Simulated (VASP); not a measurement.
# AlAs (F-43m) in VASP: a series of runs, part 2 of 2

VASP 6.6.1. Earlier steps stand in the parts before.

## Step 4: Band structure, PBEsol

INCAR

```
PREC = Accurate
ENCUT = 520
EDIFF = 1E-6
ISMEAR = 0
SIGMA = 0.03
LREAL = F
LASPH = T
NELM = 80
ALGO = Normal
ISIF = 2
LWAVE = F
LCHARG = F
GGA = PS
NBANDS = 11
ICORELEVEL = 1
```

KPOINTS

```
Automatic mesh
0
Gamma
  10 10 10
```

POSCAR

```
AlAs                                    
1.0
    0.0000000000      2.8408956351      2.8408956351
    2.8408956351      0.0000000000      2.8408956351
    2.8408956351      2.8408956351      0.0000000000
  Al              As            
     1     1
Direct
     0.0000000000000000    0.0000000000000000    0.0000000000000000
     0.2500000000000000    0.2500000000000000    0.2500000000000000
```

KPOINTS_OPT

```
explicit points
109
Reciprocal
 0.0000000000  0.0000000000  0.0000000000 1
 0.0555555556  0.0000000000  0.0555555556 1
 0.1111111111  0.0000000000  0.1111111111 1
 0.1666666667  0.0000000000  0.1666666667 1
 0.2222222222  0.0000000000  0.2222222222 1
 0.2777777778  0.0000000000  0.2777777778 1
 0.3333333333  0.0000000000  0.3333333333 1
 0.3888888889  0.0000000000  0.3888888889 1
 0.4444444444  0.0000000000  0.4444444444 1
 0.5000000000  0.0000000000  0.5000000000 1
 0.5000000000  0.0000000000  0.5000000000 1
 0.5000000000  0.0277777778  0.5277777778 1
 0.5000000000  0.0555555556  0.5555555556 1
 0.5000000000  0.0833333333  0.5833333333 1
 0.5000000000  0.1111111111  0.6111111111 1
 0.5000000000  0.1388888889  0.6388888889 1
 0.5000000000  0.1666666667  0.6666666667 1
 0.5000000000  0.1944444444  0.6944444444 1
 0.5000000000  0.2222222222  0.7222222222 1
 0.5000000000  0.2500000000  0.7500000000 1
 0.5000000000  0.2500000000  0.7500000000 1
 0.4861111111  0.2638888889  0.7500000000 1
 0.4722222222  0.2777777778  0.7500000000 1
 0.4583333333  0.2916666667  0.7500000000 1
 0.4444444444  0.3055555556  0.7500000000 1
 0.4305555556  0.3194444444  0.7500000000 1
 0.4166666667  0.3333333333  0.7500000000 1
 0.4027777778  0.3472222222  0.7500000000 1
 0.3888888889  0.3611111111  0.7500000000 1
 0.3750000000  0.3750000000  0.7500000000 1
 0.3750000000  0.3750000000  0.7500000000 1
 0.3333333333  0.3333333333  0.6666666667 1
 0.2916666667  0.2916666667  0.5833333333 1
 0.2500000000  0.2500000000  0.5000000000 1
 0.2083333333  0.2083333333  0.4166666667 1
 0.1666666667  0.1666666667  0.3333333333 1
 0.1250000000  0.1250000000  0.2500000000 1
 0.0833333333  0.0833333333  0.1666666667 1
 0.0416666667  0.0416666667  0.0833333333 1
 0.0000000000  0.0000000000  0.0000000000 1
 0.0000000000  0.0000000000  0.0000000000 1
 0.0555555556  0.0555555556  0.0555555556 1
 0.1111111111  0.1111111111  0.1111111111 1
 0.1666666667  0.1666666667  0.1666666667 1
 0.2222222222  0.2222222222  0.2222222222 1
 0.2777777778  0.2777777778  0.2777777778 1
 0.3333333333  0.3333333333  0.3333333333 1
 0.3888888889  0.3888888889  0.3888888889 1
 0.4444444444  0.4444444444  0.4444444444 1
 0.5000000000  0.5000000000  0.5000000000 1
 0.5000000000  0.5000000000  0.5000000000 1
 0.5138888889  0.4722222222  0.5138888889 1
 0.5277777778  0.4444444444  0.5277777778 1
 0.5416666667  0.4166666667  0.5416666667 1
 0.5555555556  0.3888888889  0.5555555556 1
 0.5694444444  0.3611111111  0.5694444444 1
 0.5833333333  0.3333333333  0.5833333333 1
 0.5972222222  0.3055555556  0.5972222222 1
 0.6111111111  0.2777777778  0.6111111111 1
 0.6250000000  0.2500000000  0.6250000000 1
 0.6250000000  0.2500000000  0.6250000000 1
 0.6111111111  0.2500000000  0.6388888889 1
 0.5972222222  0.2500000000  0.6527777778 1
 0.5833333333  0.2500000000  0.6666666667 1
 0.5694444444  0.2500000000  0.6805555556 1
 0.5555555556  0.2500000000  0.6944444444 1
 0.5416666667  0.2500000000  0.7083333333 1
 0.5277777778  0.2500000000  0.7222222222 1
 0.5138888889  0.2500000000  0.7361111111 1
 0.5000000000  0.2500000000  0.7500000000 1
 0.5000000000  0.2500000000  0.7500000000 1
 0.5000000000  0.2777777778  0.7222222222 1
 0.5000000000  0.3055555556  0.6944444444 1
 0.5000000000  0.3333333333  0.6666666667 1
 0.5000000000  0.3611111111  0.6388888889 1
 0.5000000000  0.3888888889  0.6111111111 1
 0.5000000000  0.4166666667  0.5833333333 1
 0.5000000000  0.4444444444  0.5555555556 1
 0.5000000000  0.4722222222  0.5277777778 1
 0.5000000000  0.5000000000  0.5000000000 1
 0.5000000000  0.5000000000  0.5000000000 1
 0.4861111111  0.4861111111  0.5277777778 1
 0.4722222222  0.4722222222  0.5555555556 1
 0.4583333333  0.4583333333  0.5833333333 1
 0.4444444444  0.4444444444  0.6111111111 1
 0.4305555556  0.4305555556  0.6388888889 1
 0.4166666667  0.4166666667  0.6666666667 1
 0.4027777778  0.4027777778  0.6944444444 1
 0.3888888889  0.3888888889  0.7222222222 1
 0.3750000000  0.3750000000  0.7500000000 1
 0.6250000000  0.2500000000  0.6250000000 1
 0.6111111111  0.2222222222  0.6111111111 1
 0.5972222222  0.1944444444  0.5972222222 1
 0.5833333333  0.1666666667  0.5833333333 1
 0.5694444444  0.1388888889  0.5694444444 1
 0.5555555556  0.1111111111  0.5555555556 1
 0.5416666667  0.0833333333  0.5416666667 1
 0.5277777778  0.0555555556  0.5277777778 1
 0.5138888889  0.0277777778  0.5138888889 1
 0.5000000000  0.0000000000  0.5000000000 1
 0.0000000000  0.0000000000  0.0000000000 1
 0.3750000000  0.3750000000  0.7500000000 1
 0.5000000000  0.5000000000  0.5000000000 1
 0.6250000000  0.2500000000  0.6250000000 1
 0.5000000000  0.2500000000  0.7500000000 1
 0.5000000000  0.0000000000  0.5000000000 1
 0.4000000000  0.0000000000  0.4000000000 1
 0.4250000000  0.0000000000  0.4250000000 1
 0.4500000000  0.0000000000  0.4500000000 1
```

On the command line:

```bash
> cat potpaw_PBE.64/Al/POTCAR potpaw_PBE.64/As/POTCAR > POTCAR
> mpirun -np 1 vasp_std > vasp.out
```

Wall time 41 s (1 thread of Intel Xeon Platinum 8259CL at 2.50GHz (Skylake/Cascade Lake), shared host); peak memory 0.19 GiB.

The run converged. Its results:

```
Free energy             : -10.0664 eV
Pressure                : 0.0 GPa
Band gap on the k mesh  : 1.34 eV, indirect (least direct gap 1.89 eV)
Band gap along the path : 1.34 eV, indirect (least direct gap 1.89 eV)
```

Levels at the corners of the path, in eV from the valence-band top:
| point | band 1 | band 2 | band 3 | band 4 | band 5 | band 6 | band 7 | band 8 | band 9 |
| --- | --- | --- | --- | --- | --- | --- | --- | --- | --- |
| Γ | -11.82 | 0.00 | 0.00 | 0.00 | 1.89 | 4.24 | 4.24 | 4.24 | 8.65 |
| X | -9.88 | -5.40 | -2.16 | -2.16 | 1.34 | 2.22 | 10.20 | 10.20 | 11.55 |
| X | -9.88 | -5.40 | -2.16 | -2.16 | 1.34 | 2.22 | 10.20 | 10.20 | 11.55 |
| W | -9.85 | -5.06 | -3.17 | -2.82 | 4.23 | 5.56 | 5.61 | 5.96 | 10.47 |
| W | -9.85 | -5.06 | -3.17 | -2.82 | 4.23 | 5.56 | 5.61 | 5.96 | 10.47 |
| K | -9.91 | -5.15 | -3.41 | -1.79 | 2.15 | 4.88 | 8.08 | 8.19 | 8.61 |
| K | -9.91 | -5.15 | -3.41 | -1.79 | 2.15 | 4.88 | 8.08 | 8.19 | 8.61 |
| Γ | -11.82 | 0.00 | 0.00 | 0.00 | 1.89 | 4.24 | 4.24 | 4.24 | 8.65 |
| Γ | -11.82 | 0.00 | 0.00 | 0.00 | 1.89 | 4.24 | 4.24 | 4.24 | 8.65 |
| L | -10.42 | -5.55 | -0.82 | -0.82 | 2.04 | 4.62 | 4.62 | 7.56 | 10.97 |
| L | -10.42 | -5.55 | -0.82 | -0.82 | 2.04 | 4.62 | 4.62 | 7.56 | 10.97 |
| U | -9.91 | -5.15 | -3.41 | -1.79 | 2.15 | 4.88 | 8.08 | 8.19 | 8.61 |
| U | -9.91 | -5.15 | -3.41 | -1.79 | 2.15 | 4.88 | 8.08 | 8.19 | 8.61 |
| W | -9.85 | -5.06 | -3.17 | -2.82 | 4.23 | 5.56 | 5.61 | 5.96 | 10.47 |
| W | -9.85 | -5.06 | -3.17 | -2.82 | 4.23 | 5.56 | 5.61 | 5.96 | 10.47 |
| L | -10.42 | -5.55 | -0.82 | -0.82 | 2.04 | 4.62 | 4.62 | 7.56 | 10.97 |
| L | -10.42 | -5.55 | -0.82 | -0.82 | 2.04 | 4.62 | 4.62 | 7.56 | 10.97 |
| K | -9.91 | -5.15 | -3.41 | -1.79 | 2.15 | 4.88 | 8.08 | 8.19 | 8.61 |
| U | -9.91 | -5.15 | -3.41 | -1.79 | 2.15 | 4.88 | 8.08 | 8.19 | 8.61 |
| X | -9.88 | -5.40 | -2.16 | -2.16 | 1.34 | 2.22 | 10.20 | 10.20 | 11.55 |

Core levels (eV, on the scale of the bands):
```
atom                                                               levels
1 Al                                       1s -1501.9, 2s -99.2, 2p -60.6
2 As  1s -11707.3, 2s -1475.9, 2p -1292.7, 3s -179.9, 3p -123.3, 3d -30.4
```

Caveat: the PAW data sets were made with another functional, which shifts forces and pressure a little.

## Step 5: Overview

```tsv
level	k mesh	grid for exact exchange (PRECFOCK)	screening parameter	exchange at q = 0	gap on the mesh (eV)	pressure (GPa)
HSE06	6 × 6 × 6	Fast	0.2 1/A	-	2.12	-0.2
PBE0	6 × 6 × 6	Fast	-	truncated	2.76	-0.3
PBEsol	10 × 10 × 10	-	-	-	1.34	0.0
```

Alike in all rows: task band structure; potentials or basis VASP PAW PBE potentials, release 64 (Al, As); no spin polarisation; cell as given; cutoff (eV) 520; smearing gaussian 0.03 eV.

On the cell as given the gap runs from 1.34 eV (PBEsol) to 2.76 eV (PBE0); the meshes differ, which moves gaps too.

Caveats: the PAW data sets were made with another functional, which shifts forces and pressure a little.

Absolute energies hang on the potentials; compare differences alone.
